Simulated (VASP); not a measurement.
PdAu:

```
Pd Au
1.0
     0.00000    2.68140    2.68140
     2.68140    0.00000    2.68140
     2.68140    2.68140    0.00000
Pd Au
1 1
Direct
  0.00000 0.00000 0.00000
  0.50000 0.50000 0.50000
```

The cell was built by a generator and needn't be a form met in nature.

| Item | Value |
| --- | --- |
| Program | VASP 6.6.1 |
| Task | relaxation of cell and atoms |
| Functional | vdW-DF |
| Potentials or basis | VASP PAW PBE potentials, release 64 (Pd, Au) |
| Cutoff | 600 eV |
| k mesh | 9 × 9 × 9 |
| Occupations | gaussian, width 0.05 eV |
| Spin | no spin polarisation |

At the start: pressure 6.1 GPa; volume 19.28 Å³/atom.

Question: Where does the relaxation end?

Answer: Over 4 steps the energy falls by 21.0 meV/atom and the volume is 20.44 Å³/atom (+6.0 %); space group Fm-3m (No. 225, to 0.05 Å).

The path:
| step | energy change (eV) | largest force (eV/Å) | pressure (GPa) | volume (Å³) |
| --- | --- | --- | --- | --- |
| 1 | 0.0000 | 0.0000 | 6.12 | 38.56 |
| 2 | -0.0198 | 0.0000 | 4.26 | 39.17 |
| 3 | -0.0416 | 0.0000 | 0.42 | 40.70 |
| 4 | -0.0420 | 0.0000 | 0.03 | 40.87 |

Final structure:
```
Pd Au
1.0
     0.00000    2.73397    2.73397
     2.73397    0.00000    2.73397
     2.73397    2.73397    0.00000
Pd Au
1 1
Direct
  0.00000 0.00000 0.00000
  0.50000 0.50000 0.50000
```

Caveat: the PAW data sets were made with another functional, which shifts forces and pressure a little.

Time and hardware: the vdW-DF cell relaxation behind this (2 atoms in its input) took 1.8 min (wall time) on one MPI rank of AMD EPYC 9R45 (Zen 5). The host was shared with other jobs, which can slow a run.
